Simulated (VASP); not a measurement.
MoP2, 3 atoms in the cell. The cell holds a sheet with vacuum, 3 atoms: a = 2.980 Å, b = 2.980 Å, c = 30.997 Å, α = 90.00°, β = 90.00°, γ = 120.00°. The cell was built by a generator and needn't be a form met in nature.

```yaml
Program: VASP 6.6.1
Task: single point
Functional: PBE
Potentials_or_basis: VASP PAW PBE potentials, release 64 (Mo_sv, P)
Cutoff: 520 eV
k_mesh: 18 × 18 × 1
Occupations: gaussian, width 0.1 eV
Spin: no spin polarisation
Dipole_correction: yes
Further_INCAR_settings: ALGO = Fast; EDIFF = 1e-06; NBANDS = 19
```

Potentials or basis: VASP PAW PBE potentials, release 64 (Mo_sv, P).

Run with:

```bash
$ cat potpaw_PBE.64/Mo_sv/POTCAR potpaw_PBE.64/P/POTCAR > POTCAR
$ mpirun -np 1 vasp_std > vasp.out
```

Hardware: 1 thread of Intel(R) Xeon(R) Platinum 8259CL CPU @ 2.50GHz (Skylake/Cascade Lake) (shared host).

Task: Estimate the wall time of this run.

Result: It took 4.1 min on 1 thread of Intel(R) Xeon(R) Platinum 8259CL CPU @ 2.50GHz (Skylake/Cascade Lake) (shared host), peak memory 0.45 GiB. Counts: scf iterations 23, k points 37.
